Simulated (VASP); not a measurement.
Wanted: the native input for a VASP 6.6.1 run.

* Task: single point
* Functional: PBE
* Potentials or basis: VASP PAW PBE potentials, release 64 (K_sv, I)
* Cutoff: 520 eV
* k mesh: 1 × 1 × 1
* Occupations: gaussian, width 0.01 eV
* Spin: no spin polarisation
* Further INCAR settings: ALGO = Normal; EDIFF = 1e-06

The structure of KI (Potassium Iodide) lies in POSCAR:

```
KI
1.0
    9.0000000000      0.0000000000      0.0000000000
    0.0000000000      9.0000000000      0.0000000000
    0.0000000000      0.0000000000     13.0000000000
K I
1 1
Direct
    0.5035400000      0.5003650000      0.3849920000
    0.5014990000      0.4995620000      0.6199330000
```

The cell isn't the ideal one: atoms moved at random, drawn with an rms of 0.05 Å.

These files were run (other wordings do the same):

INCAR

```
PREC     = Accurate       # precision mode
ENCUT    = 520            # plane-wave cutoff, eV
EDIFF    = 1E-6           # SCF threshold, eV
ISMEAR   = 0              # smearing method
SIGMA    = 0.01           # smearing width, eV
LREAL    = False          # projectors in reciprocal space
LASPH    = True           # aspherical terms in the spheres
NELM     = 80             # most SCF steps
ALGO     = Normal         # electronic algorithm
ISIF     = 2              # what is computed and relaxed
LWAVE    = False          # write WAVECAR
LCHARG   = False          # write CHGCAR
GGA      = PE             # functional
```

KPOINTS

```
regular mesh
0
Gamma
  1 1 1
```

Potentials or basis: VASP PAW PBE potentials, release 64 (K_sv, I).

Command:

```sh
$ cat potpaw_PBE.64/K_sv/POTCAR potpaw_PBE.64/I/POTCAR > POTCAR
$ mpirun -np 1 vasp_gam > vasp.out
```

Results of the run:

The gap between the frontier levels is 2.42 eV.

Caveat: spin-orbit coupling is left out, which moves the levels of the heavy elements.

It took 67 s on 1 thread of Intel(R) Xeon(R) Platinum 8488C (Sapphire Rapids), with other jobs on the host, peak memory 0.85 GiB.
